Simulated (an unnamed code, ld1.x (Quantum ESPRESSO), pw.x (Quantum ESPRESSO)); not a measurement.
## Ga (sc): variants of one PAW potential in the solid

- Element: Ga (Z = 31)
- Generator: ld1.x (Quantum ESPRESSO) 7.5
- Type: PAW
- Functional: PBE
- Relativity: scalar-relativistic
- Frozen core: [Ar] 3d10
- Valence charge: 3
- Reference configuration: 4s2 4p1
- Partial waves: 4s (bound): rcut 1.50, rcutus 1.95 bohr; 4s channel at 1.7 Ry: rcut 1.50, rcutus 1.95 bohr; 4p (bound): rcut 2.25, rcutus 2.60 bohr; 4p channel at 0.15 Ry: rcut 2.25, rcutus 2.60 bohr; 4d channel at 0.5 Ry: rc 2.70 bohr
- Local potential: the d channel
- Core correction: none
- Augmentation charge: PSQ, inside the norm-conserving radii

Crystal test: sc Ga in pw.x 7.5, no spin, 12³ k-points, Fermi–Dirac smearing 0.01 Ry, cutoffs set for each file from its atomic test. The reference is all-electron LAPW (unnamed code) with the same functional, mesh and smearing; V0 and B0 come from Birch–Murnaghan fits to the pressures at five volumes. Errors are pseudo minus all-electron; Δ is the rms difference of the E(V) curves that follow from these fits, minima aligned, over ±6 % about the mean V0. Mesh and smearing are coarse, so the numbers serve the comparison and aren't converged zero-temperature values; the lattice is a test structure that the element need not adopt.

All-electron: a0 = 2.721 Å (V0 = 20.14 Å³/atom), B0 = 47.8 GPa.

Base: The largest radius (2.70 bohr) exceeds half the bond length (2.58 bohr), so the spheres overlap, which is one possible source of error among others. Atomic configuration tests: test run stopped at test 7 of 7 (negative rho).

2 further variants are left out: they gave no file fit for a test, a broken result, the same result as the base, or pressures whose basis-set error rivals the error shown.

| change | cutoffs (Ry) | pw.x | a0 (Å) | a0 error (%) | B0 error (%) | Δ (meV/atom) | mean pressure error (GPa) |
| --- | --- | --- | --- | --- | --- | --- | --- |
| base | 40/320 | converged | 2.728 | +0.26 | +0.4 | 1.6 | +0.35 |
| core correction a·sin(br)/r model core inside 1.54 bohr | 40/320 | converged | 2.726 | +0.20 | +1.1 | 1.3 | +0.28 |
| waves 4p (bound): rcut 2.25, rcutus 3.26 bohr; 4p channel at 0.15 Ry: rcut 2.25, rcutus 3.26 bohr | 40/320 | failed (cdiaghg: S matrix not positive definite) | – | – | – | – | – |

(1) Give the row for: wave 4d channel at 0.5 Ry: rc 2.70 bohr becomes 4d channel at 0.5 Ry: rc 3.04 bohr.

## Answers

(1) pw.x: converged; mean pressure error (GPa): +0.68; a0 (Å): 2.734; a0 error (%): +0.48; B0 error (%): -0.9; Δ (meV/atom): 3.0.

Run times: 4 of the runs behind this needed 1.2 to 1.5 s of wall time each, on one thread of Arm Neoverse V2. The hosts were shared with other jobs.
